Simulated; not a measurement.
**antiNiAs-structured GdS**

The computed numbers are results of PBE, scalar-relativistic (collinear spin) in a plane-wave PAW code at 420 eV, 10×10×6 k-mesh, Gaussian smearing of 0.05 eV; PAW files: the program's generated set soft_2.

```cif
data_structure
_symmetry_space_group_name_H-M 'P 1'
_symmetry_Int_Tables_number 1
_cell_length_a 3.8811
_cell_length_b 3.8811
_cell_length_c 6.8273
_cell_angle_alpha 90.000
_cell_angle_beta 90.000
_cell_angle_gamma 120.000
_cell_volume 89.06
loop_
_atom_site_label
_atom_site_type_symbol
_atom_site_fract_x
_atom_site_fract_y
_atom_site_fract_z
_atom_site_occupancy
Gd1 Gd 0.33333 0.66667 0.25000 1
Gd2 Gd 0.66667 0.33333 0.75000 1
S1 S 0.00000 0.00000 0.00000 1
S2 S 0.00000 0.00000 0.50000 1
```

This is a trial structure: such lanthanide and actinide compounds mostly take the rock-salt structure.

Magnetic state: antiferromagnetic, site spin moments Gd 6.96, -6.96 μB.

The run above is the reference. The same cell was run again with other input settings; several of them aren't fit for production, so the rows show the settings' effect and aren't properties of the material.

| keys changed | outcome | ΔE (meV/atom) | P (GPa) | gap on the mesh (eV) | cell moment (μB) | largest force component (eV/Å) | SCF iterations | rough core-seconds | new warnings |
| --- | --- | --- | --- | --- | --- | --- | --- | --- | --- |
| none (reference) | converged | 0.0 | 0.0 | metal | 0.00 | 0.000 | – | – | – |
| hamiltonian.dispersion: "d4" | converged | – | -2.8 | metal | 0.00 | 0.000 | 12 | 60 | – |
| scf.mixing.preconditioner: "resta"; basis.ecutwfc: 420 → "500 eV"; scf.mixing.algorithm: "msr1"; scf.mixing.beta: 0.5; scf.mixing.ndim: 8 | converged | -0.6 | 0.0 | metal | 0.00 | 0.000 | 13 | 80 | – |
| scf.initial_density.chi_scale: 0.1 | converged | 0.0 | 0.0 | metal | 0.00 | 0.000 | 12 | 60 | – |
| scf.lower_state_search: "standard" | converged | 0.0 | 0.0 | metal | 0.00 | 0.000 | 12 | 60 | – |

These changes also left energy (to 0.1 meV/atom), pressure, gap, moment and forces as in the reference: scf.mixing.preconditioner: "kerker"; scf.initial_density.chi_scale: 0.3.

ΔE is the energy with the smearing extrapolated to zero. It is left out where the change alters the Hamiltonian or the spin treatment. The varied runs start from atomic densities (corrected by the program's trained start where that serves), with the default search for lower states unless a row changes it, while the reference went on from a saved state, so a magnet may end in another state whatever the setting.

Problem. What happens with these changes: kpoints.mp_grid.grid: [10, 10, 6] → [7, 7, 4]; scf.algorithm: "density_mixing"?

Solution. outcome converged, ΔE (meV/atom) 0.5, P (GPa) 0.0, gap on the mesh (eV) 0.03, cell moment (μB) 0.00, largest force component (eV/Å) 0.000, SCF iterations 12, rough core-seconds 25.

The pair part of a dispersion correction pulls inward (a three-body part mostly pushes out), and in metals and ionic crystals with large ions it often overbinds.

3 further runs (cut off, refused for memory, with changed atoms or starts, or in doubt) are left out.

Of the reference: Without a U the 4f levels of Gd lie too near the Fermi level, so their share of the states there, and what hangs on it, is overstated. Spin–orbit coupling, which matters for such heavy elements, is left out. Site moments are of spin, integrated over atomic spheres.

Hardware used for the timed runs behind this: 2 threads of Arm Neoverse V1. The hosts were shared, and the program was a development build.
